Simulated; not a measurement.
This run works on a generated trial structure, not on a known crystal.

Input and command of a plane-wave DFT calculation:

```yaml
crystal:
  lattice:
    - [2.2571169243, -8.2611993452, 0.0]
    - [2.2571169243, 8.2611993452, 0.0]
    - [0.0, 0.0, 4.5580598647]
  atoms:
    - { symbol: Sr, position: [0.0, 0.0, 0.0] }
    - { symbol: Ag, position: [0.8051577718, 0.1948422282, 0.5] }
    - { symbol: Ag, position: [0.1948422282, 0.8051577718, 0.5] }
    - { symbol: Ag, position: [0.6930394632, 0.3069605368, 0.0] }
    - { symbol: Ag, position: [0.3069605368, 0.6930394632, 0.0] }
    - { symbol: Sb, position: [0.5915700952, 0.4084299048, 0.5] }
    - { symbol: Sb, position: [0.4084299048, 0.5915700952, 0.5] }
basis:
  ecutwfc: 500
kpoints:
  mp_grid: { grid: [8, 8, 8] }
hamiltonian:
  xc: r2scan
scf:
  occupations: { method: gaussian, width: 0.1 }
output:
  forces: true
  stress: true
  eigenvalues: true
```

```bash
dft run input.yaml --threads 1 --pin off --max-ram 2560MiB --backend cpu --events-out ev --progress --plain --runs-dir out
```

Processor: AMD EPYC 7R43 64-Core Processor (Zen 3), 1 thread, on a host shared with other jobs.

Question: Estimate time, memory and problem size.

Answer: About 120 s, peak memory 1.7 GiB. It solves 70 bands at 105 k points (after reduction by symmetry) with about 4355 plane waves, in 9 SCF iterations.
